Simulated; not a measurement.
The calculation used DFT PBE, scalar-relativistic, plane waves, PAW. All cells share a 420 eV cutoff and Γ-centred k meshes spaced at most about 0.3 Å⁻¹ (about 0.25 or finer for metals, 2π included). No spin polarisation.

All energies are static (0 K, no zero-point motion).

Compare these two cells of Ir2Rh, each relaxed at this level.

A.

Space group P6_3/mmc (No. 194). a = 2.740 Å, b = 2.740 Å, c = 13.288 Å, α = 90.00°, β = 90.00°, γ = 120.00°
```tsv
atom	site	symmetry	x	y	z
Ir	4f	3m.	0.3333	0.6667	0.0829
Rh	2d	-6m2	0.3333	0.6667	0.7500
```

B.

Space group P-3m1 (No. 164). a = 2.727 Å, b = 2.727 Å, c = 6.681 Å, α = 90.00°, β = 90.00°, γ = 120.00°
```
atom  site  symmetry       x       y       z
  Ir    2d       3m.  0.3333  0.6667  0.6662
  Rh    1a      -3m.  0.0000  0.0000  0.0000
```

Problem. Which would you expect to be lower, and how large is the difference?

Solution. B is lower, by 56 meV/atom. A has Ir and Rh ordered on hcp sites, space group P6_3/mmc (No. 194), 14.4 Å³/atom and no gap on its mesh; B has Ir and Rh ordered on fcc sites, space group P-3m1 (No. 164), 14.3 Å³/atom and no gap. In A, around Ir lie 9 Ir at 2.71–2.74 Å and 3 Rh at 2.73 Å; around Rh lie 6 Ir at 2.73 Å and 6 Rh at 2.74 Å. In B, Ir is surrounded by 9 Ir at 2.72–2.73 Å and 3 Rh at 2.73 Å; around Rh lie 6 Rh at 2.73 Å and 6 Ir at 2.73 Å. Both come from invented guesses. Checks on B: no imaginary mode at Γ (other wave vectors untested).

Spin–orbit coupling, which can matter for Ir, is left out. Cells relaxed within their symmetry can be saddle points.
